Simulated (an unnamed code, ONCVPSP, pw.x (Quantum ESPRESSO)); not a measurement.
## What a changed setting does to a pw.x run (bcc Ba)

Potential: optimised norm-conserving Vanderbilt (ONCV), ONCVPSP 4.0.1, LDA (Perdew-Wang 92); core [Kr] 4d10, reference 5s2 5p6 6s1.5; waves: 5s+6s: rc 2.45 bohr, ncon 3, nbas 6, qcut 3.8 1/bohr, 2 projectors; 5p: rc 2.85 bohr, ncon 4, nbas 7, qcut 5 1/bohr, 1 projector; d scattering state at 0.04 Ha: rc 2.25 bohr, ncon 5, nbas 10, qcut 4.3 1/bohr, 1 projector; local part: polynomial inside 1.85 bohr (lpopt 5, dvloc0 1 Ha); core correction: none. In the d channel the program set the typed energies aside and used 0.050 Ha.

The reference run (k-mesh 10³, cutoffs 35/140 Ry, Fermi–Dirac 0.01 Ry, mixing_beta 0.4, conv_thr 1e-9, no spin) gives -0.02 GPa at 53.903 Å³/atom, where all-electron LAPW gives 0.02 GPa. This run, with its own iteration cap, changes mixing_beta to 1.3, a wrong or extreme entry chosen on purpose.

```
&control
  calculation='scf', prefix='x', pseudo_dir='./', outdir='./tmp', tstress=.true., disk_io='none'
/
&system
  ibrav=0, nat=1, ntyp=1, ecutwfc=35, ecutrho=140, nbnd=12,
  occupations='smearing', smearing='fd', degauss=0.01
/
&electrons
  conv_thr=1e-09, mixing_beta=1.3, electron_maxstep=70
/
ATOMIC_SPECIES
Ba 1.0 Ba.UPF
CELL_PARAMETERS angstrom
  -2.37967500 2.37967500 2.37967500
  2.37967500 -2.37967500 2.37967500
  2.37967500 2.37967500 -2.37967500
ATOMIC_POSITIONS crystal
Ba 0.0000 0.0000 0.0000
K_POINTS automatic
10 10 10 0 0 0
```

```bash
pw.x < Ba.scf.in > Ba.scf.out
```

Question: How does the run end?

Answer: It converges in 6 iterations; the free energy moves by +0.0 meV/atom and the pressure by -0.01 GPa. The result is that of the reference run.

```
Message from routine setup:
     using ibrav=0 with symmetry is DISCOURAGED, use correct ibrav instead
     lattice parameter (alat)  =       7.7889  a.u.
     unit-cell volume          =     363.7555 (a.u.)^3
     number of electrons       =        10.00
     number of Kohn-Sham states=           12
     kinetic-energy cutoff     =      35.0000  Ry
     charge density cutoff     =     140.0000  Ry
     scf convergence threshold =      1.0E-09
     Exchange-correlation= SLA  PW   NOGX NOGC
     number of k points=    47  Fermi-Dirac smearing, width (Ry)=  0.0100
     iteration #  1     ecut=    35.00 Ry     beta= 1.30
     total energy              =     -51.84452994 Ry
     estimated scf accuracy    <       0.09279685 Ry
     iteration #  2     ecut=    35.00 Ry     beta= 1.30
     total energy              =     -51.84512222 Ry
     estimated scf accuracy    <       0.12832405 Ry
     iteration #  3     ecut=    35.00 Ry     beta= 1.30
     total energy              =     -51.86864372 Ry
     estimated scf accuracy    <       0.00009877 Ry
     iteration #  4     ecut=    35.00 Ry     beta= 1.30
     total energy              =     -51.86869647 Ry
     estimated scf accuracy    <       0.00000045 Ry
     iteration #  5     ecut=    35.00 Ry     beta= 1.30
     total energy              =     -51.86869667 Ry
     estimated scf accuracy    <       0.00000003 Ry
     iteration #  6     ecut=    35.00 Ry     beta= 1.30
     the Fermi energy is     6.7458 ev
!    total energy              =     -51.86869668 Ry
     estimated scf accuracy    <          9.6E-10 Ry
     smearing contrib. (-TS)   =      -0.00608600 Ry
     The total energy is F=E-TS. E is the sum of the following terms:
     one-electron contribution =     -12.32593402 Ry
     hartree contribution      =       8.19647954 Ry
     xc contribution           =      -7.26965992 Ry
     ewald contribution        =     -40.46349627 Ry
     convergence has been achieved in   6 iterations
          total   stress  (Ry/bohr**3)                   (kbar)     P=       -0.23
     Message from routine punch:
     Nothing written, as per user request (disk_io='none')
```

The run took about 5.3 s on one core of a shared server CPU.

Quantum ESPRESSO was version 7.5.
